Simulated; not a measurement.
An Al vacancy in wurtzite AlN, 95 atoms, charge 0

All numbers come from an electronic-structure code (PAW, plane waves, no spin–orbit coupling) at the Γ point alone. The atoms were relaxed with PBEsol in a fixed cell; other functionals are single points on those atoms unless said otherwise. The valence top and gap of the host come from its small cell on a dense mesh, with the band extrema sought between the mesh points, lined up by the mean potential, PBEsol gap 4.09 eV, HSE06 gap 5.54 eV.

Cell: a = 9.341 Å, b = 10.787 Å, c = 9.967 Å, α = 90.00°, β = 90.00°, γ = 90.00°.

Nearest atoms after relaxation, from the placed atom (for vacancies from the middle of the vacant sites): N at 2.08 Å, N at 2.08 Å, N at 2.11 Å, N at 2.12 Å, Al at 3.08 Å, Al at 3.08 Å, Al at 3.08 Å, Al at 3.08 Å.

Chemical potentials μ are those of reference phases of the elements at zero temperature by the same functional (the usual solids, diamond for C, grey Sn, and the molecules H2, N2, O2, F2, Cl2, Br2 and S8).

```tsv
functional	E(defect) − E(host) − Σ nμ + q·E_VBM (eV)	monopole (eV)	alignment (eV)	formation energy at E_F = VBM (eV)	moment (μB)	wall time, shared host
PBEsol	9.38	0.00	0.00	9.38	3.0	8.1 s on NVIDIA GB300 (relaxation)
```

(1) Estimate the formation energy and moment that HSE06 gives on these atoms.

HSE06 one-electron levels near the gap (the ten most localised at most), from the host's valence top:

```tsv
level (eV)	spin	filling	atoms sharing it	element of the atom with most weight
-0.26	up	1.00	55.5	spread
-0.25	down	1.00	56.7	spread
-0.24	up	1.00	57.0	spread
-0.23	down	1.00	57.5	spread
-0.01	down	1.00	57.3	spread
0.01	up	1.00	59.4	spread
0.68	down	1.00	9.2	N
2.26	down	0.00	6.8	N
2.34	down	0.00	3.5	N
2.57	down	0.00	3.6	N
```

PBEsol tends to spread a hole over several anions where a hybrid would trap it on one, and single points on PBEsol atoms lack that distortion.

All elements are taken at their own reference at once; growth conditions shift these energies, within the limits that competing phases set.

One k point and a cell of this size can leave errors of several tenths of an eV in such numbers.

Answers

(1) 9.67 eV at E_F = VBM, moment 3.0 μB.
